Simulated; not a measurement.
# BN: the crystal squeezed far, part 2 of 2

How does BN (zincblende type) answer strong compression? Methods of the runs shown: PAW. Its runs: cell relaxed at zero pressure (PAW); volume scaled by 1 (PAW); volume scaled by 0.94 (PAW); volume scaled by 0.88 (PAW); volume scaled by 0.8 (PAW); volume scaled by 0.72 (PAW); volume scaled by 0.64 (PAW); volume scaled by 0.55 (PAW and PAW (source dft)).

DFT LDA; a cell built from a prototype (zincblende type), not taken from measurement. The steps go on from the part before.

### Step 7. Volume scaled by 0.8, PAW

The input, input.yaml:

```yaml
crystal:
  lattice:
    - [0.0, 1.6619746047, 1.6619746047]
    - [1.6619746047, 0.0, 1.6619746047]
    - [1.6619746047, 1.6619746047, 0.0]
  atoms:
    - { symbol: B, position: [0.0, 0.0, 0.0] }
    - { symbol: "N", position: [0.25, 0.25, 0.25] }
kpoints:
  mp_grid: { grid: [15, 15, 15] }
scf:
  occupations: { method: fermi_dirac, width: 0.1 }
hamiltonian:
  xc: lda
  pseudopotentials: { kind: paw }
output:
  forces: true
  stress: true
  eigenvalues: true
  populations: true
```

Run with:

```bash
> dft run input.yaml --threads 1 --pin off --max-ram 2048MiB --backend cpu --events-out ev --progress --plain --runs-dir out
```

Log:

```text
Engine: dft
Pseudopotentials: kind: paw
Pseudopotential: B, paw, valence charge 3, recommended cutoff 420 eV (normal)
Pseudopotential: N, paw, valence charge 5, recommended cutoff 420 eV (normal)
Functional definition: SPW92
  exchange = slater_x
  correlation = pw_c
Crystal: 2 atoms, lattice volume = 9.181 Å³
Basis set: ecut = 420 eV, 169 PW (Γ)
Bands: 8, of which v1, the nominal top of the filled ones, is band 4 counted from 1 (3 counted from 0)
Symmetry: 24 space group operations
Space group: F-43m (ITA 216), of the structure as read, at distance tolerance 2.1e-5 Å
k-points: 120 of 3375 (time reversal used)
Non-local potential: B, projectors of the file, l = 0: 2, l = 1: 2, l = 2: 1
Non-local potential: N, projectors of the file, l = 0: 2, l = 1: 2, l = 2: 1
PAW form: soft (Blöchl's): semilocal exchange-correlation on the pseudo side does not see the compensation charge
PAW frozen core: B, regenerated for the run's functional, and the local potential with it (the file was generated under x = pbe(κ = 0.804, μ = 0.2195149727645171), c = pbe(β = 0.06672455060314922))
PAW frozen core: N, regenerated for the run's functional, and the local potential with it (the file was generated under x = pbe(κ = 0.804, μ = 0.2195149727645171), c = pbe(β = 0.06672455060314922))
PAW one-centre angular grid: B, 110 points (default); XC on 64 Gauss nodes
PAW one-centre angular grid: N, 110 points (default); XC on 64 Gauss nodes
Initial density: superposition of atomic densities (neutral atoms: chi_scale 0, normalization atom), corrected by the library's trained network
Initial wavefunctions: pseudopotential atomic-orbital guess
Functional: x = slater, c = lda
SCF iter   1: F=—  HF=-525.665096 eV  |F-HF|=—  |Δ(HF+E_count)|=         —  Δρ=1.56e-2  dr2=1.44e-2  ethr=1.77e-3  ⟨swp⟩=4.0  Hψ=6158  notcnv=0
preconditioner: auto → none  [insulator: Δε(μ)=4.607 eV  Ē_g=23.655 eV  σ=0.100 eV  W_gap=1.00  n_scr=0 (ndim 8)  ℏωp=34.7 eV  f_vac=0.000  D(μ)=0.00/eV (n_scr^D=0)  ε∞_Penn≈3.1]
SCF iter   2: F=—  HF=-525.660388 eV  |F-HF|=—  |Δ(HF+E_count)|=   4.71e-3  Δρ=4.10e-3  dr2=5.23e-4  ethr=1.80e-4  ⟨swp⟩=2.2  Hψ=2306  notcnv=0
SCF iter   3: F=—  HF=-525.660342 eV  |F-HF|=—  |Δ(HF+E_count)|=   4.67e-5  Δρ=1.92e-3  dr2=7.67e-5  ethr=6.54e-6  ⟨swp⟩=2.1  Hψ=1364  notcnv=0
SCF iter   4: F=—  HF=-525.660372 eV  |F-HF|=—  |Δ(HF+E_count)|=   3.04e-5  Δρ=7.17e-5  dr2=1.13e-7  ethr=9.59e-7  ⟨swp⟩=1.0  Hψ=960  notcnv=0
iter 5 did not close the SCF: its close was put off for the readings that it lacked (scf_convergence_deferred on its scf_iter line)
SCF iter   5: F=-525.660372 eV  HF=-525.660372 eV  |F-HF|=7.83e-10  |Δ(HF+E_count)|=   9.44e-8  Δρ=6.29e-6  dr2=1.58e-9  ethr=1.42e-9  ⟨swp⟩=2.2  Hψ=1417  notcnv=0
SCF iter   6: F=-525.660372 eV  HF=-525.660372 eV  |F-HF|=2.96e-12  |Δ(HF+E_count)|=  1.56e-10  Δρ=5.63e-7  dr2=6.38e-12  ethr=1.98e-11  ⟨swp⟩=1.4  Hψ=3015  notcnv=0
SCF 1 converged in 6 iterations: F = -525.660372 eV  dr2 = 6.38e-12
SCF converged after 6 iterations
Free energy (F): -525.660372 eV
Harris-Foulkes:  -525.660372 eV  (|F-HF|=2.96e-12)
Internal energy: -525.660372 eV  (E = F + TS)
E sigma→0 (E₀):  -525.660372 eV
Fermi energy:    17.805253 eV
--- Per-component energies (eV) ---
  E_band       = 49.541348
  E_kinetic    = 201.717954
  E_local      = -152.055929  (includes V_loc(G=0)·N_el)
  E_nonlocal   = 61.702305
  E_hartree    = 42.414725
  E_xc         = -96.507316
  E_vxc        = -120.629683  (∫ρ·V_xc dr)
  E_paw        = -193.292664  (= ΣΔE_a)
  E_vpaw       = -26.022859  (= ΣTr[D̂ρ^β])
  E_aug_tail   = 0.000109  (compensation charges beyond the density's cutoff)
  E_ewald      = -389.765435
  E_core_change = 0.125878  (= ΣΔE_core)
  E_smearing   = -0.000000  (= −TS)
  E_closure    = 0.000000  (closes the sum)
  Σ components = -525.660372   (vs F -525.660372, Δ=0.00e0)
--- Forces (eV/Å), atoms counted from 1 ---
  atom   1  B      0.00000000     0.00000000    -0.00000000
  atom   2  N      0.00000000    -0.00000000    -0.00000000
  max |Σ_I F_I| component: 6.67e-16 eV/Å
--- Stress (GPa, compression-positive) ---
      133.937477       0.000000      -0.000000
        0.000000     133.937477       0.000000
       -0.000000       0.000000     133.937477
  P = ⅓ Tr σ = 133.9375 GPa (1339.375 kbar)
--- Band table (eV; the first three rows and the last of 120) ---
  k-point 0: bands = ["-7.7860", "15.4278", "15.4278", "15.4278", "25.3230", "25.3230", "25.3230", "30.2260"]
  k-point 1: bands = ["-7.6552", "14.7094", "15.2703", "15.2703", "25.5599", "25.5599", "25.6755", "30.5036"]
  k-point 2: bands = ["-7.2647", "12.9310", "14.8647", "14.8647", "26.1529", "26.1529", "26.4214", "31.2154"]
  k-point 119: bands = ["0.0290", "5.9598", "6.4551", "7.6873", "25.8184", "30.8169", "32.4723", "34.4814"]
--- Löwdin populations: 2 sites ---
  site symbol       q [e]
     0      B      2.7358
     1      N      5.2364
  spilling = 0.003473 (of n_electrons = 8.000000)
```

Wall time 2.8 s (1 thread of AMD EPYC (Zen 3), shared host); peak memory 0.29 GiB.

In short: pressure 133.94 GPa; gap on the k mesh 4.71 eV (an odd mesh misses the zone boundary).

### Step 8. Volume scaled by 0.72, PAW

The input, input.yaml:

```yaml
crystal:
  lattice:
    - [0.0, 1.6046188383, 1.6046188383]
    - [1.6046188383, 0.0, 1.6046188383]
    - [1.6046188383, 1.6046188383, 0.0]
  atoms:
    - { symbol: B, position: [0.0, 0.0, 0.0] }
    - { symbol: "N", position: [0.25, 0.25, 0.25] }
kpoints:
  mp_grid: { grid: [15, 15, 15] }
  band_path:
    path:
      - [0.0, 0.0, 0.0]
      - [-0.5, -0.5, 0.0]
      - [-0.375, -0.375, 0.25]
      - [-0.375, 0.0, 0.375]
      - [0.0, 0.0, 0.0]
      - [0.0, 0.0, 0.5]
      - [-0.5, -0.25, 0.25]
      - [-0.5, -0.5, 0.0]
    npoints: 8
scf:
  occupations: { method: fermi_dirac, width: 0.1 }
hamiltonian:
  xc: lda
  pseudopotentials: { kind: paw }
output:
  forces: true
  stress: true
  eigenvalues: true
  populations: true
  dos: { projected: true, de: 0.2, e_range: [-14, 8] }
```

Run with:

```bash
> dft run input.yaml --threads 1 --pin off --max-ram 2048MiB --backend cpu --events-out ev --progress --plain --runs-dir out
```

Log (excerpt; [...] marks lines left out):

```text
[...]
[... 4 set-up lines as earlier in the session ...]
[...]
Crystal: 2 atoms, lattice volume = 8.263 Å³
Basis set: ecut = 420 eV, 169 PW (Γ)
Bands: 8, of which v1, the nominal top of the filled ones, is band 4 counted from 1 (3 counted from 0)
[... 1 set-up line as earlier in the session ...]
Space group: F-43m (ITA 216), of the structure as read, at distance tolerance 2.0e-5 Å
k-points: 120 of 3375 (time reversal used)
[...]
SCF iter   1: F=—  HF=-524.617407 eV  |F-HF|=—  |Δ(HF+E_count)|=         —  Δρ=1.07e-2  dr2=4.63e-3  ethr=1.77e-3  ⟨swp⟩=3.9  Hψ=6174  notcnv=0
[...]
SCF iter   6: F=-524.616734 eV  HF=-524.616734 eV  |F-HF|=8.07e-12  |Δ(HF+E_count)|=  3.53e-10  Δρ=1.16e-6  dr2=2.71e-11  ethr=1.60e-11  ⟨swp⟩=2.1  Hψ=3192  notcnv=0
[...]
NSCF: frozen V_eff on 57 k-points
SCF converged after 6 iterations
Free energy (F): -524.616734 eV
[...]
E sigma→0 (E₀):  -524.616734 eV
Fermi energy:    20.041108 eV
[...]
--- Forces (eV/Å), atoms counted from 1 ---
  atom   1  B      0.00000000     0.00000000    -0.00000000
  atom   2  N      0.00000000    -0.00000000    -0.00000000
[...]
--- Stress (GPa, compression-positive) ---
      237.378303       0.000000      -0.000000
        0.000000     237.378303       0.000000
       -0.000000       0.000000     237.378303
  P = ⅓ Tr σ = 237.3783 GPa (2373.783 kbar)
--- Band table (eV; the first three rows and the last of 120) ---
  k-point 0: bands = ["-7.0915", "17.6126", "17.6126", "17.6126", "28.0089", "28.0089", "28.0089", "34.4451"]
[...]
--- Löwdin populations: 2 sites ---
  site symbol       q [e]
     0      B      2.7455
     1      N      5.2266
  spilling = 0.003487 (of n_electrons = 8.000000)
```

Wall time 3.1 s (1 thread of AMD EPYC (Zen 3), shared host); peak memory 0.28 GiB.

Read from it: pressure 237.38 GPa; gap 4.74 eV, indirect from Γ to X.

### Step 9. Volume scaled by 0.64, PAW

The input, input.yaml:

```yaml
crystal:
  lattice:
    - [0.0, 1.5428405534, 1.5428405534]
    - [1.5428405534, 0.0, 1.5428405534]
    - [1.5428405534, 1.5428405534, 0.0]
  atoms:
    - { symbol: B, position: [0.0, 0.0, 0.0] }
    - { symbol: "N", position: [0.25, 0.25, 0.25] }
kpoints:
  mp_grid: { grid: [15, 15, 15] }
scf:
  occupations: { method: fermi_dirac, width: 0.1 }
hamiltonian:
  xc: lda
  pseudopotentials: { kind: paw }
output:
  forces: true
  stress: true
  eigenvalues: true
  populations: true
```

Run with:

```bash
> dft run input.yaml --threads 1 --pin off --max-ram 2048MiB --backend cpu --events-out ev --progress --plain --runs-dir out
```

Log (excerpt; [...] marks lines left out):

```text
[...]
[... 4 set-up lines as earlier in the session ...]
[...]
Crystal: 2 atoms, lattice volume = 7.345 Å³
Basis set: ecut = 420 eV, 137 PW (Γ)
Bands: 8, of which v1, the nominal top of the filled ones, is band 4 counted from 1 (3 counted from 0)
[... 1 set-up line as earlier in the session ...]
Space group: F-43m (ITA 216), of the structure as read, at distance tolerance 1.9e-5 Å
k-points: 120 of 3375 (time reversal used)
[...]
SCF iter   1: F=—  HF=-522.839851 eV  |F-HF|=—  |Δ(HF+E_count)|=         —  Δρ=1.99e-2  dr2=1.82e-2  ethr=1.77e-3  ⟨swp⟩=4.0  Hψ=6203  notcnv=0
[...]
SCF iter   6: F=-522.835958 eV  HF=-522.835958 eV  |F-HF|=7.50e-10  |Δ(HF+E_count)|=   1.62e-8  Δρ=4.60e-6  dr2=9.60e-10  ethr=4.91e-10  ⟨swp⟩=2.8  Hψ=4282  notcnv=0
[...]
SCF converged after 6 iterations
Free energy (F): -522.835958 eV
[...]
E sigma→0 (E₀):  -522.835958 eV
Fermi energy:    22.776488 eV
[...]
--- Forces (eV/Å), atoms counted from 1 ---
  atom   1  B      0.00000000    -0.00000000     0.00000000
  atom   2  N      0.00000000    -0.00000000     0.00000000
[...]
--- Stress (GPa, compression-positive) ---
      395.694556       0.000000      -0.000000
       -0.000000     395.694556       0.000000
       -0.000000       0.000000     395.694556
  P = ⅓ Tr σ = 395.6946 GPa (3956.946 kbar)
--- Band table (eV; the first three rows and the last of 120) ---
  k-point 0: bands = ["-6.2084", "20.2944", "20.2944", "20.2944", "31.2437", "31.2437", "31.2437", "39.5493"]
[...]
--- Löwdin populations: 2 sites ---
  site symbol       q [e]
     0      B      2.7551
     1      N      5.2170
  spilling = 0.003493 (of n_electrons = 8.000000)
```

Wall time 2.5 s (1 thread of AMD EPYC (Zen 3), shared host); peak memory 0.28 GiB.

Read from it: pressure 395.69 GPa; gap on the k mesh 4.94 eV (an odd mesh misses the zone boundary).

### Step 10. Volume scaled by 0.55, PAW

The input, input.yaml:

```yaml
crystal:
  lattice:
    - [0.0, 1.4668373198, 1.4668373198]
    - [1.4668373198, 0.0, 1.4668373198]
    - [1.4668373198, 1.4668373198, 0.0]
  atoms:
    - { symbol: B, position: [0.0, 0.0, 0.0] }
    - { symbol: "N", position: [0.25, 0.25, 0.25] }
kpoints:
  mp_grid: { grid: [15, 15, 15] }
  band_path:
    path:
      - [0.0, 0.0, 0.0]
      - [-0.5, -0.5, 0.0]
      - [-0.375, -0.375, 0.25]
      - [-0.375, 0.0, 0.375]
      - [0.0, 0.0, 0.0]
      - [0.0, 0.0, 0.5]
      - [-0.5, -0.25, 0.25]
      - [-0.5, -0.5, 0.0]
    npoints: 8
scf:
  occupations: { method: fermi_dirac, width: 0.1 }
hamiltonian:
  xc: lda
  pseudopotentials: { kind: paw }
output:
  forces: true
  stress: true
  eigenvalues: true
  populations: true
  dos: { projected: true, de: 0.2, e_range: [-14, 8] }
```

Run with:

```bash
> dft run input.yaml --threads 1 --pin off --max-ram 2048MiB --backend cpu --events-out ev --progress --plain --runs-dir out
```

Log (excerpt; [...] marks lines left out):

```text
[...]
[... 4 set-up lines as earlier in the session ...]
[...]
Crystal: 2 atoms, lattice volume = 6.312 Å³
Basis set: ecut = 420 eV, 137 PW (Γ)
Bands: 8, of which v1, the nominal top of the filled ones, is band 4 counted from 1 (3 counted from 0)
[... 1 set-up line as earlier in the session ...]
Space group: F-43m (ITA 216), of the structure as read, at distance tolerance 1.8e-5 Å
k-points: 120 of 3375 (time reversal used)
[...]
SCF iter   1: F=—  HF=-519.439128 eV  |F-HF|=—  |Δ(HF+E_count)|=         —  Δρ=3.43e-2  dr2=4.23e-2  ethr=1.77e-3  ⟨swp⟩=4.0  Hψ=6209  notcnv=0
[...]
SCF iter   6: F=-519.429997 eV  HF=-519.429997 eV  |F-HF|=5.06e-10  |Δ(HF+E_count)|=   6.66e-9  Δρ=4.21e-6  dr2=6.28e-10  ethr=1.90e-10  ⟨swp⟩=3.0  Hψ=4894  notcnv=0
[...]
NSCF: frozen V_eff on 57 k-points
SCF converged after 6 iterations
Free energy (F): -519.429997 eV
[...]
E sigma→0 (E₀):  -519.429997 eV
Fermi energy:    26.699664 eV
[...]
--- Forces (eV/Å), atoms counted from 1 ---
  atom   1  B      0.00000000    -0.00000000    -0.00000000
  atom   2  N      0.00000000    -0.00000000     0.00000000
[...]
--- Stress (GPa, compression-positive) ---
      687.070383       0.000000      -0.000000
       -0.000000     687.070383       0.000000
       -0.000000       0.000000     687.070383
  P = ⅓ Tr σ = 687.0704 GPa (6870.704 kbar)
--- Band table (eV; the first three rows and the last of 120) ---
  k-point 0: bands = ["-4.8803", "24.1392", "24.1392", "24.1392", "35.7923", "35.7923", "35.7923", "46.7753"]
[...]
--- Löwdin populations: 2 sites ---
  site symbol       q [e]
     0      B      2.7648
     1      N      5.2072
  spilling = 0.003498 (of n_electrons = 8.000000)
```

Wall time 3.5 s (1 thread of AMD EPYC (Zen 3), shared host); peak memory 0.28 GiB.

Result: pressure 687.07 GPa; gap 5.02 eV, indirect from Γ to X.

At the corners of the path (eV, zero at the valence-band top):

```
point  band 1  band 2  band 3  band 4  band 5  band 6  band 7
    Γ  -29.02    0.00    0.00    0.00   11.65   11.65   11.65
    X  -18.95  -14.24   -9.07   -9.07    5.02   12.86   29.39
    U  -18.30  -14.63  -12.27   -7.59    8.67   18.23   24.64
    K  -18.30  -14.63  -12.27   -7.59    8.67   18.23   24.64
    Γ  -29.02    0.00    0.00    0.00   11.65   11.65   11.65
    L  -21.58  -17.61   -3.54   -3.54   13.91   13.91   19.93
    W  -17.65  -13.38  -12.55  -10.70   12.35   18.10   22.17
    X  -18.95  -14.24   -9.07   -9.07    5.02   12.86   29.39
```

States per cell in windows of 1 eV (zero at the valence-band top; grid of 0.20 eV, so sharp peaks spill over the borders):

```
from  to  total  N 2p  B 2p
 -10  -9   0.50  0.34  0.11
  -9  -8   0.59  0.40  0.15
  -8  -7   0.54  0.37  0.14
  -7  -6   0.52  0.36  0.13
  -6  -5   0.49  0.35  0.12
  -5  -4   0.46  0.34  0.11
  -4  -3   0.37  0.28  0.08
  -3  -2   0.23  0.18  0.04
  -2  -1   0.15  0.13  0.02
  -1   0   0.07  0.06  0.01
   0   1   0.00  0.00  0.00
   1   2   0.00  0.00  0.00
   2   3   0.00  0.00  0.00
   3   4   0.00  0.00  0.00
   4   5   0.00  0.00  0.00
   5   6   0.02  0.00  0.01
   6   7   0.05  0.00  0.02
   7   8   0.08  0.01  0.03
   8   9   0.13  0.02  0.05
```

### Step 11. Volume scaled by 0.55, PAW (source dft)

The input, input.yaml:

```yaml
crystal:
  lattice:
    - [0.0, 1.4668373198, 1.4668373198]
    - [1.4668373198, 0.0, 1.4668373198]
    - [1.4668373198, 1.4668373198, 0.0]
  atoms:
    - { symbol: B, position: [0.0, 0.0, 0.0] }
    - { symbol: "N", position: [0.25, 0.25, 0.25] }
kpoints:
  mp_grid: { grid: [15, 15, 15] }
scf:
  occupations: { method: fermi_dirac, width: 0.1 }
hamiltonian:
  xc: lda
  pseudopotentials: { kind: paw, source: dft }
output:
  forces: true
  stress: true
  eigenvalues: true
  write_density: true
  write_potential: true
  elf: true
  volumetric_format: npy
```

Run with:

```bash
> dft run input.yaml --threads 1 --pin off --max-ram 2048MiB --backend cpu --events-out ev --progress --plain --runs-dir out
```

Log (excerpt; [...] marks lines left out):

```text
[...]
[... 1 set-up line as earlier in the session ...]
Pseudopotential: B, paw, valence charge 3, recommended cutoff 710 eV (normal)
Pseudopotential: N, paw, valence charge 5, recommended cutoff 870 eV (normal)
[... 1 set-up line as earlier in the session ...]
[...]
Crystal: 2 atoms, lattice volume = 6.312 Å³
Basis set: ecut = 870 eV, 339 PW (Γ)
Bands: 8, of which v1, the nominal top of the filled ones, is band 4 counted from 1 (3 counted from 0)
[... 2 set-up lines as earlier in the session ...]
k-points: 120 of 3375 (time reversal used)
[...]
SCF iter   1: F=—  HF=-521.661961 eV  |F-HF|=—  |Δ(HF+E_count)|=         —  Δρ=3.87e-1  dr2=5.41e0  ethr=3.10e-3  ⟨swp⟩=5.0  Hψ=7250  notcnv=0
[...]
SCF iter   7: F=-519.394892 eV  HF=-519.394892 eV  |F-HF|=4.55e-13  |Δ(HF+E_count)|=  7.35e-10  Δρ=1.61e-7  dr2=7.23e-13  ethr=1.40e-11  ⟨swp⟩=4.6  Hψ=4227  notcnv=0
[...]
SCF converged after 7 iterations
Free energy (F): -519.394892 eV
[...]
E sigma→0 (E₀):  -519.394892 eV
Fermi energy:    26.619471 eV
[...]
--- Forces (eV/Å), atoms counted from 1 ---
  atom   1  B      0.00000000    -0.00000000    -0.00000000
  atom   2  N      0.00000000    -0.00000000    -0.00000000
[...]
--- Stress (GPa, compression-positive) ---
      690.882412      -0.000000      -0.000000
       -0.000000     690.882412       0.000000
       -0.000000       0.000000     690.882412
  P = ⅓ Tr σ = 690.8824 GPa (6908.824 kbar)
--- Band table (eV; the first three rows and the last of 120) ---
  k-point 0: bands = ["-4.9727", "24.0650", "24.0650", "24.0650", "35.7520", "35.7520", "35.7520", "46.7901"]
[...]
```

Run time: 5.7 s. Hardware: 1 thread of AMD EPYC (Zen 3), shared host; peak memory 0.3 GiB.

This run gives: pressure 690.88 GPa; gap on the k mesh 5.10 eV (an odd mesh misses the zone boundary).

The fields are shown in the conventional cell of this run's space group, carried over from its grid by interpolation.

Density in a lattice plane of the grid's cell (edges 2.93 and 2.93 Å, at 0.000 of the third edge), which holds B.

Ten even steps from ' ' (0.25 e/Å³) to '@' (1.33 e/Å³):
```
::==**%%%%##**==--....      ....--==**##%%%%**==
**##%%@@@@%%##++==::..........::==++##%%@@@@%%##
%%%%@@@@@@@@%%**++==--::::::--==++**%%@@@@@@@@%%
####%%@@@@@@@@%%##++====--====++##%%@@@@@@@@%%%%
++****##%%@@@@@@%%##****++****##%%@@@@@@%%##****
--====++##%%@@@@@@@@%%%%##%%%%@@@@@@@@%%##++====
::::--==++**%%@@@@@@@@%%%%%%@@@@@@@@%%**++==--::
......::==++##%%@@@@%%##**##%%@@@@%%##++==::....
    ....--==**##%%%%**==::==**%%%%##**==--....  
      ..::==++##%%%%++::  ::++%%%%##++==::..    
    ....--==**##%%%%**==::==**%%%%##**==--....  
......::==++##%%@@@@%%##**##%%@@@@%%##++==::....
::::--==++**%%@@@@@@@@%%%%%%@@@@@@@@%%**++==--::
--====++##%%@@@@@@@@%%%%####%%@@@@@@@@%%##++====
++****##%%@@@@@@%%##****++****##%%@@@@@@%%##****
##%%%%@@@@@@@@%%##++====--====++##%%@@@@@@@@%%%%
%%%%@@@@@@@@%%**++==--::::::--==++**%%@@@@@@@@%%
**##%%@@@@%%##++==::..........::==++##%%@@@@%%##
::==**%%%%##**==--....      ....--==**##%%%%**==
  ::++%%%%##++==::..          ..::==++##%%%%++::
```
Columns run along the first of these edges and rows up along the second, over one cell in 24 and 20 even steps from the bottom left corner. Atoms in the plane (fractional): B at (0.00, 0.00), B at (0.50, 0.50).

ELF in the same plane.

Ten even steps from '0' (0.01) to '9' (0.72):
```
001356543110001134565310
123678764321112346787632
346899876432123467899864
457999987654345678999975
456899999865456899999865
345688999976457999987654
223467899864346899876432
112346787632123677764321
001134565310001356543110
000123443200000134432100
001134565310001356543110
112346787632123678764321
123467899864346899876432
345678999975457999987654
456899999865456899999865
457999987654345688999976
346899876432223467899864
123677764321112346787632
001356543110001134565310
000134432100000123443200
```
Columns run along the first of these edges and rows up along the second, over one cell in 24 and 20 even steps from the bottom left corner. Atoms in the plane (fractional): B at (0.00, 0.00), B at (0.50, 0.50).

Both are smooth fields of the valence electrons: close to the nuclei they are not physical.

The highest ELF values outside the cores: 0.93 on the N–B line, 0.6 Å from N.

### Step 12. Side by side

| method | volume over the first | volume (Å³/atom) | pressure (GPa) | gap on the k mesh (eV) | SCF cycles, by the record's count |
| --- | --- | --- | --- | --- | --- |
| PAW | 1 | 5.738 | -0.03 | 4.45 | 6 |
| PAW | 0.94 | 5.394 | 27.80 | 4.52 | 6 |
| PAW | 0.88 | 5.050 | 64.72 | 4.60 | 6 |
| PAW | 0.8 | 4.591 | 133.94 | 4.71 | 6 |
| PAW | 0.72 | 4.132 | 237.38 | 4.82 | 6 |
| PAW | 0.64 | 3.673 | 395.69 | 4.94 | 6 |
| PAW | 0.55 | 3.156 | 687.07 | 5.11 | 6 |
| PAW (source dft) | 0.55 | 3.156 | 690.88 | 5.10 | 7 |

### Step 13. Summary of results

This closing draws on all 2 parts.

```
                                  quantity      value
        PAW pressure at 0.55 of the volume  687.1 GPa
fitted bulk modulus at zero pressure (PAW)    403 GPa
                   its pressure derivative       3.61
```

What this shows: At 0.55 of the starting volume PAW gives 687 GPa. One third-order Birch-Murnaghan curve follows these points (B₀ = 403 GPa, B′ = 3.61, misfit at most 0.18 GPa). A fit over so wide a range leans to the high pressures, so B₀ can be off by several per cent. The gap goes from 4.39 to 5.02 eV. No all-electron run checks these rows here, and frozen cores can fail under such compression. The ions are at rest, and the electrons smeared by 0.1 eV.

These are semilocal Kohn-Sham gaps, which aren't the measured quantity. Such gaps usually fall short of the measured ones.
